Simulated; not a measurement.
input.yaml

```yaml
crystal:
  lattice:
    - [-2.4455159034, 2.4455159034, 1.3352516833]
    - [2.4455159034, -2.4455159034, 1.3352516833]
    - [2.4455159034, 2.4455159034, -1.3352516833]
  atoms:
    - { symbol: Zn, position: [0.0, 0.0, 0.0] }
    - { symbol: Zn, position: [0.75, 0.25, 0.5] }
hamiltonian:
  xc: pbesol
  pseudopotentials:
    kind: paw
    paw:
      Zn: "pseudopotentials/Zn.paw"
basis:
  ecutwfc: 420
  fft_grid_basis: typed
kpoints:
  mp_grid: { grid: [13, 13, 9], shift: [0, 0, 0] }
magnetization:
  spin_polarized: false
scf:
  occupations: { method: fermi_dirac, width: 0.1 }
relax:
  max_steps: 60
  f_tol: 0.01
  cell: {}
```

Output

```
Warning: the record states the generating functional pbe (its physics header spells it `PBE`), which answers neither for hamiltonian.xc's functional nor for the pbesol family's — results may be inconsistent (PPs are generated against a specific XC)
Warning: crystal.symmetry: narrowed to the stabiliser of the k-point mesh — unitary ops 16 → 4; excluded 12 operations that carry a point of the 13×13×9 mesh (shift [0, 0, 0]) off the mesh (the run samples exactly the mesh kpoints.mp_grid names, as under crystal.symmetry.detect: false, and its converged state has the mesh's symmetry, not the crystal's; ε∞, the Born charges and the force constants of a linear response (`dielectric:` by the response, `phonons.method: dfpt`) are averaged over those of the crystal's operations that the state keeps within a tolerance, where `mesh_tensors`, `unaveraged_element` or `gamma_mean_max_change_ev_ang2` stands beside them; a row that `dielectric.field_direction` solves alone is averaged likewise, with nothing beside; a Γ-centred mesh of equal divisions is mapped onto itself by every operation and keeps the whole group, as does a half-shifted one under kpoints.further_shifts: images)
Engine: dft, aarch64-unknown-linux-gnu
Pseudopotentials: kind: paw
Pseudopotential: Zn, paw, valence charge 12, recommended cutoff 420 eV (normal) 
Functional definition: PBEsol
  exchange = pbesol_x
  correlation = pbesol_c
Crystal: 2 atoms, lattice volume = 31.942 Å³
Basis set: ecut = 420 eV, 617 PW (Γ), exchange–correlation on 50×50×50 points (8 copies of the dense FFT grid, shifted against one another)
Bands: 16, of which v1, the nominal top of the filled ones, is band 12 counted from 1 (11 counted from 0)
Symmetry: 4 space group operations
k-points: 413 of 1521
Non-local potential: Zn, projectors of the file, l = 0: 2, l = 1: 2, l = 2: 3, l = 3: 1
PAW form: soft (Blöchl's): semilocal exchange-correlation on the pseudo side does not see the compensation charge
PAW frozen core: Zn, regenerated for the run's functional, and the local potential with it (the file was generated under x = pbe(κ = 0.804, μ = 0.2195149727645171), c = pbe(β = 0.06672455060314922))
PAW one-centre angular grid: Zn, 590 points (default); XC on 64 Gauss nodes
Initial density: superposition of atomic densities (neutral atoms: chi_scale 0, normalization atom), corrected by the library's trained network
Initial wavefunctions: pseudopotential atomic-orbital guess
Functional: x = pbesol(κ = 0.804, μ = 0.12345679012345678), c = pbesol(β = 0.046)
SCF iter   1: F=—  HF=-6561.317153 eV  |F-HF|=—  |Δ(HF+E_count)|=         —  Δρ=3.30e-3  dr2=1.70e-3  ethr=1.77e-3  ⟨swp⟩=5.4  Hψ=32081  notcnv=0
SCF iter   2: F=—  HF=-6561.316942 eV  |F-HF|=—  |Δ(HF+E_count)|=   2.10e-4  Δρ=6.87e-4  dr2=9.99e-5  ethr=7.07e-6  ⟨swp⟩=2.0  Hψ=14771  notcnv=0
SCF iter   3: F=—  HF=-6561.316836 eV  |F-HF|=—  |Δ(HF+E_count)|=   1.06e-4  Δρ=4.63e-4  dr2=3.74e-5  ethr=4.16e-7  ⟨swp⟩=2.0  Hψ=11535  notcnv=0
SCF iter   4: F=—  HF=-6561.316835 eV  |F-HF|=—  |Δ(HF+E_count)|=   7.04e-7  Δρ=4.14e-5  dr2=2.28e-7  ethr=1.56e-7  ⟨swp⟩=2.0  Hψ=11430  notcnv=0
iter 5 did not close the SCF: its close was put off for the readings that it lacked (scf_convergence_deferred on its scf_iter line)
SCF iter   5: F=-6561.316836 eV  HF=-6561.316836 eV  |F-HF|=4.10e-9  |Δ(HF+E_count)|=   2.18e-7  Δρ=7.26e-6  dr2=9.03e-9  ethr=9.50e-10  ⟨swp⟩=2.0  Hψ=11574  notcnv=0
SCF iter   6: F=-6561.316836 eV  HF=-6561.316836 eV  |F-HF|=2.05e-9  |Δ(HF+E_count)|=   2.76e-9  Δρ=2.11e-6  dr2=2.63e-9  ethr=3.76e-11  ⟨swp⟩=2.0  Hψ=22624  notcnv=0
SCF 1 converged in 6 iterations: F = -6561.316836 eV  dr2 = 2.63e-9
relax step   1: F+E_penalty+E_count = -6561.31683570 eV  Δ(F+E_penalty+E_count) = +0.000e0 eV  max|allowed force component| = 6.657e-5 eV/Å  Δτ_max = 0.0000 Å  P = +0.890 GPa  Ω = 31.942 Å³  (6 SCF iters, dr2 threshold 1.00e-7 eV, accepted)
...
SCF iter   4: F=-6561.790115 eV  HF=-6561.790115 eV  |F-HF|=2.82e-10  |Δ(HF+E_count)|=   3.81e-8  Δρ=2.91e-6  dr2=1.16e-9  ethr=2.73e-11  ⟨swp⟩=3.7  Hψ=31056  notcnv=0
SCF 23 converged in 4 iterations: F = -6561.790115 eV  dr2 = 1.16e-9
relax step  23: F+E_penalty+E_count = -6561.79011520 eV  Δ(F+E_penalty+E_count) = -1.683e-5 eV  max|allowed force component| = 3.053e-6 eV/Å  Δτ_max = 0.0001 Å  P = +0.002 GPa  Ω = 28.185 Å³  energy of the carried Pulay correction = +9.131e-6 eV  (4 SCF iters, dr2 threshold 6.56e-9 eV, accepted)
iter 1 solved again at ethr=8.89e-10 eV; its pass at ethr=3.10e-3 eV (dr2=2.13e-7 eV) is discarded
SCF iter   1: F=—  HF=-6561.790110 eV  |F-HF|=—  |Δ(HF+E_count)|=         —  Δρ=3.67e-6  dr2=1.42e-9  ethr=8.89e-10  ⟨swp⟩=4.4  Hψ=58075  notcnv=0
SCF iter   2: F=—  HF=-6561.790109 eV  |F-HF|=—  |Δ(HF+E_count)|=   7.97e-7  Δρ=1.68e-6  dr2=2.90e-10  ethr=5.92e-12  ⟨swp⟩=2.0  Hψ=11569  notcnv=0
SCF iter   3: F=—  HF=-6561.790109 eV  |F-HF|=—  |Δ(HF+E_count)|=  3.00e-11  Δρ=1.05e-6  dr2=1.29e-10  ethr=1.21e-12  ⟨swp⟩=2.0  Hψ=11347  notcnv=0
SCF iter   4: F=-6561.790109 eV  HF=-6561.790109 eV  |F-HF|=0.00e0  |Δ(HF+E_count)|=  2.73e-11  Δρ=1.05e-7  dr2=1.55e-12  ethr=1.00e-12  ⟨swp⟩=4.7  Hψ=36047  notcnv=0
SCF 24 converged in 4 iterations: F = -6561.790109 eV  dr2 = 1.55e-12
relax step  24: F+E_penalty+E_count = -6561.79010949 eV  Δ(F+E_penalty+E_count) = +5.713e-6 eV  max|allowed force component| = 1.695e-7 eV/Å  Δτ_max = 0.0000 Å  P = +0.001 GPa  Ω = 28.185 Å³  stress off target by 1.63e-2 GPa  SCF on the basis re-selected at this cell (its energy is not comparable with the rows above)  (4 SCF iters)
basis re-selected at this cell: Δ(F+E_penalty+E_count) = +5.713e-6 eV, ΔP = -0.000 GPa vs the last step (what re-selecting the basis moved, of the pressure what is left beyond the Pulay correction that the steps carried, after the strain that the cell walked since its last selection, with what the two solves' SCF thresholds leave and, on support functions, any second-order correction that the steps lacked; it is no measure of the basis error at this ecutwfc). This SCF's stress stands 1.63e-2 GPa from its target on what of the cell is left free (relax.cell.stress_tol is 5.00e-2 GPa) and its largest allowed force component is 1.70e-7 eV/Å (relax.f_tol is 1.00e-2 eV/Å): within both
SCF converged after 4 iterations
Free energy (F): -6561.790109 eV
Harris-Foulkes:  -6561.790109 eV  (|F-HF|=0.00e0)
Internal energy: -6561.777424 eV  (E = F + TS)
E sigma→0 (E₀):  -6561.783767 eV
Entropy (-TS):   -0.012685 eV (-6.343 meV/atom)
Fermi energy:    12.201464 eV
--- Per-component energies (eV) ---
  E_band       = 117.644631
  E_kinetic    = 263.681409
  E_local      = -2971.112298  (includes V_loc(G=0)·N_el)
  E_nonlocal   = 1222.765599
  E_hartree    = 1245.179525
  E_xc         = -273.603821
  E_vxc        = -107.872488  (∫ρ·V_xc dr)
  E_paw        = -3574.619174  (= ΣΔE_a)
  E_vpaw       = -780.175881  (= ΣTr[D̂ρ^β])
  E_aug_tail   = -0.000719  (compensation charges beyond the density's cutoff)
  E_ewald      = -2475.662654
  E_core_change = 1.594710  (= ΣΔE_core)
  E_smearing   = -0.012685  (= −TS)
  E_closure    = 0.000000  (closes the sum)
  Σ components = -6561.790109   (vs F -6561.790109, Δ=0.00e0)
--- Forces (eV/Å), atoms counted from 1 ---
  atom   1  Zn    -0.00000017     0.00000017    -0.00000000
  atom   2  Zn     0.00000017    -0.00000017     0.00000000
  max |Σ_I F_I| component: 0.00e0 eV/Å
--- Stress (GPa, compression-positive) ---
        0.002948       0.005144       0.008675
        0.005144       0.002948       0.008675
        0.008675       0.008675      -0.001899
  P = ⅓ Tr σ = 0.0013 GPa (0.013 kbar)
--- Relaxed structure (21 steps of the walk, 20 accepted, 3 SCFs on fresh bases) ---
  F+E_penalty+E_count = -6561.79010949 eV   max|allowed force component| = 1.695e-7 eV/Å   (the final SCF, on the basis selected at the relaxed cell)
  cell:  # Å, volume = 28.1848 Å³
    - [-1.92815983426719, 1.613391299964219, 1.2990936385660161]
    - [1.6133912999642188, -1.9281598342671897, 1.2990936385660161]
    - [3.290257421939467, 3.290257421939467, -1.8755927856222299]
  atoms:
    - { symbol: Zn, position: [-0.048854221090949626, 0.048854221090949626, -2.744478028486461e-19] }
    - { symbol: Zn, position: [0.7988542210909495, 0.20114577890905044, 0.49999999999999994] }
```

Run time: the PBEsol relaxation behind this (2 atoms in its input) needed 2.8 min (wall time) on 2 threads (processor not recorded). The program was a development build.
